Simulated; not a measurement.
**Be3CdSe4: start and end of a relaxation**

Recipe of this trial structure of Be3CdSe4: species swapped into a database cell of VFe3Si4 (R3, No. 146), with Cd on the V sites, Be on the Fe sites and Se on the Si sites. The dimensions are guesses.

start.cif

```cif
data_structure
_symmetry_space_group_name_H-M 'P 1'
_symmetry_Int_Tables_number 1
_cell_length_a 5.1414
_cell_length_b 5.1414
_cell_length_c 5.1414
_cell_angle_alpha 89.488
_cell_angle_beta 89.488
_cell_angle_gamma 89.488
_cell_volume 135.89
loop_
_atom_site_label
_atom_site_type_symbol
_atom_site_fract_x
_atom_site_fract_y
_atom_site_fract_z
_atom_site_occupancy
Be1 Be 0.37045 0.85324 0.13804 1
Be2 Be 0.85324 0.13804 0.37045 1
Be3 Be 0.13804 0.37045 0.85324 1
Cd1 Cd 0.63611 0.63611 0.63611 1
Se1 Se 0.33395 0.33395 0.33395 1
Se2 Se 0.66074 0.15075 0.85672 1
Se3 Se 0.15075 0.85672 0.66074 1
Se4 Se 0.85672 0.66074 0.15075 1
```

The calculation used DFT PBE, scalar-relativistic, plane waves, PAW. Cutoff 420 eV, Gaussian smearing, Γ-centred meshes. Cell and atoms relax first on a coarse mesh, the cell is then made exact in the group found at 0.06 to 0.08 Å, and last on a converged mesh; the steps can't lower the symmetry of their start. No spin polarisation.

end.cif

```cif
data_structure
_symmetry_space_group_name_H-M 'P 1'
_symmetry_Int_Tables_number 1
_cell_length_a 5.4448
_cell_length_b 5.4448
_cell_length_c 5.4448
_cell_angle_alpha 90.000
_cell_angle_beta 90.000
_cell_angle_gamma 90.000
_cell_volume 161.42
loop_
_atom_site_label
_atom_site_type_symbol
_atom_site_fract_x
_atom_site_fract_y
_atom_site_fract_z
_atom_site_occupancy
Be1 Be 0.50000 0.50000 0.00000 1
Be2 Be 0.50000 0.00000 0.50000 1
Be3 Be 0.00000 0.50000 0.50000 1
Cd1 Cd 0.00000 0.00000 0.00000 1
Se1 Se 0.27260 0.27260 0.72740 1
Se2 Se 0.27260 0.72740 0.27260 1
Se3 Se 0.72740 0.72740 0.72740 1
Se4 Se 0.72740 0.27260 0.27260 1
```

The symmetry goes from R3 (No. 146) to P-43m (No. 215). The volume per atom grows by 18.8 %, from 17.0 to 20.2 Å³. The shortest distance goes from 2.57 Å (Be–Se) to 2.30 Å (Be–Se). The end is written in a standard setting, so origin, axes and order of atoms can differ from the start's.

* Volume per atom: 20.18 Å³
* Density: 4.68 g/cm³
* Formation energy: −0.665 eV/atom
* Gap on the 4×4×4 mesh of the 8-atom cell: 2.61 eV

Formation energies are uncorrected and refer to the elements' standard structures at the same level.

The last run used Gaussian smearing of 0.02 eV. Kohn–Sham gaps at this level usually fall short of measured ones. The reference form of Se is held partly by dispersion forces, which this level lacks. A structure relaxed within its symmetry needn't be a true minimum. Another cell of the same search, in Pmn2_1, lies 46 meV/atom lower, so this cell isn't the stable form at this level.

Timing: 3 of the runs behind this (PBE cell relaxation; inputs of 8 to 16 atoms) needed 18 s to 4.7 min of wall time each, on one thread of Intel Xeon 6975P-C (Granite Rapids). Launch command: `dft run input.yaml --threads 1 --pin off --max-ram 2560MiB --backend cpu --events-out ev --progress --plain --runs-dir out`. The hosts were shared, so the times are rough. The program was a development build.
